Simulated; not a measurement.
Relaxing NaSiSb4

Computed with DFT PBE, scalar-relativistic, plane waves, PAW.

NaSiSb4 was placed on the zircon structure type (I4_1/amd, No. 141), with Na in place of Zr, Sb in place of O, at a guessed volume.

Input of the last, converged step (default PAW datasets):

```yaml
crystal:
  lattice:
    - [-5.5634683267, 5.5634683267, 3.1464717153]
    - [5.5634683267, -5.5634683267, 3.1464717153]
    - [5.5634683267, 5.5634683267, -3.1464717153]
  atoms:
    - { symbol: Na, position: [0.75, 0.25, 0.5] }
    - { symbol: Na, position: [0.0, 0.0, 0.0] }
    - { symbol: Si, position: [0.25, 0.75, 0.5] }
    - { symbol: Si, position: [0.5, 0.5, 0.0] }
    - { symbol: Sb, position: [0.1263942131, 0.349441611, 0.7769526021] }
    - { symbol: Sb, position: [0.099441611, 0.8224890089, 0.7230473979] }
    - { symbol: Sb, position: [0.5724890089, 0.349441611, 0.2230473979] }
    - { symbol: Sb, position: [0.099441611, 0.3763942131, 0.2769526021] }
    - { symbol: Sb, position: [0.6236057869, 0.900558389, 0.7230473979] }
    - { symbol: Sb, position: [0.650558389, 0.8736057869, 0.2230473979] }
    - { symbol: Sb, position: [0.1775109911, 0.900558389, 0.2769526021] }
    - { symbol: Sb, position: [0.650558389, 0.4275109911, 0.7769526021] }
basis:
  ecutwfc: 420
kpoints:
  mp_grid: { grid: [8, 8, 8] }
hamiltonian:
  xc: pbe
scf:
  occupations: { method: gaussian, width: 0.1 }
output:
  forces: true
  stress: true
  eigenvalues: true
relax:
  adjacent_minimum: "off"
  f_tol: 0.01
  max_steps: 80
  cell: { stress_tol: 0.05 }
```

Launched as:

```bash
dft run input.yaml --threads 1 --pin off --max-ram 2560MiB --backend cpu --events-out ev --progress --plain --runs-dir out
```

It took 13 min on 1 thread of Arm Neoverse V1, on a shared host, peak memory 1.5 GiB.

End of the output:

```
SCF converged after 5 iterations
Free energy (F): -56116.047913 eV
Harris-Foulkes:  -56116.047913 eV  (|F-HF|=7.28e-12)
Internal energy: -56116.010250 eV  (E = F + TS)
E sigma→0 (E₀):  -56116.029082 eV
Entropy (-TS):   -0.037664 eV (-3.139 meV/atom)
Fermi energy:    6.648406 eV
--- Per-component energies (eV) ---
  E_band       = -2096.984730
  E_kinetic    = 1968.496095
  E_local      = -17526.404383  (includes V_loc(G=0)·N_el)
  E_nonlocal   = 3176.342186
  E_hartree    = 7636.554420
  E_xc         = -1289.808698
  E_vxc        = -955.116650  (∫ρ·V_xc dr)
  E_paw        = -38150.295283  (= ΣΔE_a)
  E_vpaw       = -4033.410485  (= ΣTr[D̂ρ^β])
  E_aug_tail   = -0.000060  (compensation charges beyond the density's cutoff)
  E_ewald      = -11930.894527
  E_smearing   = -0.037664  (= −TS)
  E_closure    = 0.000000  (closes the sum)
  Σ components = -56116.047913   (vs F -56116.047913, Δ=0.00e0)
--- Forces (eV/Å), atoms counted from 1 ---
  atom   1  Na     0.00000000     0.00000000     0.00000000
  atom   2  Na     0.00000000     0.00000000     0.00000000
  atom   3  Si     0.00000000     0.00000000     0.00000000
  atom   4  Si     0.00000000     0.00000000     0.00000000
  atom   5  Sb     0.00000000     0.00236468     0.00347432
  atom   6  Sb    -0.00236468     0.00000000     0.00347432
  atom   7  Sb     0.00000000    -0.00236468     0.00347432
  atom   8  Sb     0.00236468     0.00000000     0.00347432
  atom   9  Sb     0.00000000    -0.00236468    -0.00347432
  atom  10  Sb    -0.00236468     0.00000000    -0.00347432
  atom  11  Sb     0.00000000     0.00236468    -0.00347432
  atom  12  Sb     0.00236468     0.00000000    -0.00347432
  max |Σ_I F_I| component: 1.95e-17 eV/Å
--- Stress (GPa, compression-positive) ---
        0.028393       0.000000       0.000000
        0.000000       0.028393       0.000000
        0.000000       0.000000      -0.003526
  P = ⅓ Tr σ = 0.0178 GPa (0.178 kbar)
--- Relaxed structure (4 steps of the walk, 4 accepted, 1 SCFs on fresh bases) ---
  F+E_penalty+E_count = -56116.04791346 eV   max|allowed force component| = 3.474e-3 eV/Å   (the final SCF, on the basis selected at the relaxed cell)
  cell:  # Å, volume = 383.1533 Å³
    - [-5.558151, 5.558151, 3.100644]
    - [5.558151, -5.558151, 3.100644]
    - [5.558151, 5.558151, -3.100644]
  atoms:
    - { symbol: Na, position: [0.750000, 0.25, 0.5] }
    - { symbol: Na, position: [0.000000, 0.000000, 0.000000] }
    - { symbol: Si, position: [0.25, 0.750000, 0.5] }
    - { symbol: Si, position: [0.500000, 0.500000, 0.000000] }
    - { symbol: Sb, position: [0.131810, 0.355620, 0.776190] }
    - { symbol: Sb, position: [0.105620, 0.829431, 0.723810] }
    - { symbol: Sb, position: [0.579431, 0.355620, 0.223810] }
    - { symbol: Sb, position: [0.105620, 0.381810, 0.276190] }
    - { symbol: Sb, position: [0.618190, 0.894380, 0.723810] }
    - { symbol: Sb, position: [0.644380, 0.868190, 0.223810] }
    - { symbol: Sb, position: [0.170569, 0.894380, 0.276190] }
    - { symbol: Sb, position: [0.644380, 0.420569, 0.776190] }
```

Total energies depend on the potentials used, so only differences within one code and one set of settings carry meaning.

The result has space group I4_1/amd (No. 141). Around Na lie 2 Si at 3.10 Å and 8 Sb at 3.14–3.32 Å; around Si lie 4 Sb at 2.64 Å and 2 Na at 3.10 Å; Sb is coordinated by 1 Si at 2.64 Å, 1 Sb at 2.92 Å, 2 Na at 3.14–3.32 Å and 1 Sb at 3.39 Å (next Si at 3.93 Å).

Against the elements it lies at 0.36 eV/atom. The zero of energy is the elements' standard structures at the same level; no fitted shifts are applied.

For metals, differences of a few meV/atom aren't resolved. Spin–orbit coupling is left out.

A structure relaxed within its symmetry needn't be a true minimum.